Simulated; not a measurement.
# Relaxation of TaH

The start is TaH, a borrowed structure type, volume estimated. Where does it settle when we relax cell and atoms, and what is it like there?

All numbers below are computed with an electronic-structure code (DFT, r2SCAN, no spin polarisation, plane waves, PAW).

### Step 1. The system as given

The structure is hexagonal, space group P-6m2 (No. 187). The conventional cell has a = 2.848 Å, b = 2.848 Å, c = 2.795 Å, α = 90.00°, β = 90.00°, γ = 120.00°. H (site symmetry -6m2) is surrounded by 6 Ta at 2.16 Å. Ta (site symmetry -6m2) is surrounded by 6 H at 2.16 Å.

In its conventional cell, by symmetry (the run takes the cell typed in the input):

```cif
data_structure
_symmetry_space_group_name_H-M 'P-6m2'
_symmetry_Int_Tables_number 187
_cell_length_a 2.8484
_cell_length_b 2.8484
_cell_length_c 2.7950
_cell_angle_alpha 90.000
_cell_angle_beta 90.000
_cell_angle_gamma 120.000
_cell_volume 19.64
loop_
_atom_site_label
_atom_site_type_symbol
_atom_site_symmetry_multiplicity
_atom_site_Wyckoff_symbol
_atom_site_fract_x
_atom_site_fract_y
_atom_site_fract_z
_atom_site_occupancy
H1 H 1 a 0.00000 0.00000 0.00000 1
Ta1 Ta 1 f 0.66667 0.33333 0.50000 1
```

It starts from an earlier solution of the starting cell (checkpoint.read).

### Step 2. The walk to rest

The input, input.yaml:

```yaml
crystal:
  lattice:
    - [1.424181, 2.466751, 0.0]
    - [-1.424181, 2.466751, 0.0]
    - [0.0, 0.0, 2.795039]
  atoms:
    - { symbol: H, position: [0.0, 0.0, 0.0] }
    - { symbol: Ta, position: [0.3333, 0.3334, 0.5] }
  symmetry: { tolerance: 0.0003 }
kpoints:
  mp_grid: { grid: [12, 12, 10], shift: [0, 0, 0] }
magnetization:
  spin_polarized: false
scf:
  occupations: { method: gaussian, width: 0.0127 }
  lower_state_search: "off"
hamiltonian:
  pseudopotentials: { kind: paw }
  xc: r2scan
basis:
  ecutwfc: 500
  fft_grid_basis: typed
relax:
  max_steps: 80
  cell: { p_target: 0.0 }
output:
  forces: true
  stress: true
  eigenvalues: true
  bader: true
  populations: true
  elf: true
  write_potential: true
  volumetric_format: npy
  dos:
    e_range: [-12, 8]
    de: 0.05
    projected: { site_lists: { H: [H], Ta: [Ta] } }
checkpoint:
  read: saved_state
```

On the command line:

```console
> dft run input.yaml --threads 2 --pin off --max-ram 2560MiB --backend cpu --events-out ev --progress --plain --runs-dir out
```

What does the calculation give? Wanted: moves; energy gained; largest move; cell; volume; pressure at the end; character; Bader charges.

The runs gave:

```
                                                 quantity                                                                      value
                                                    moves                                                                          3
                                            energy gained                                                              38.2 meV/atom
                                             largest move                                                                     0.00 Å
                     space group (0.01 Å), before / after                                                              P-6m2 / P-6m2
                                                     cell  a = 2.941 Å, b = 2.941 Å, c = 2.788 Å, α = 90.00°, β = 90.00°, γ = 60.00°
                                                   volume                                                     10.44 Å³/atom (+6.3 %)
                                      pressure at the end                                                                  -0.02 GPa
           formation energy (elements from separate runs)                                                               0.33 eV/atom
                                                character                                                                      metal
density of states, mean within 0.25 eV of the Fermi level                                                       0.66 per eV per cell
                                            Bader charges                                                        H -0.57, Ta +0.57 e
```

What this shows: The volume grew by 6.3 %, and the atoms end where they began within the cell; the energy fell by 38.2 meV per atom. With 12 symmetry operations imposed, the end may be a saddle point towards distortions that break them. It is a metal; within 0.25 eV of the Fermi level the density of states averages 0.66 per eV per cell, mostly Ta d (90 %). Set against separate runs on the elements (H2 molecule, Ta bcc), it forms at 0.33 eV per atom, so at this geometry it is not bound against them. Ta loses most charge (+0.57 e on average) and H gains most (-0.57 e).

A run of the calculation behind this (2 atoms in its input) took 26 s (wall time) on 2 threads of Arm Neoverse V1, with a peak memory of 0.42 GiB. The host was shared with other jobs. The program was a development build.
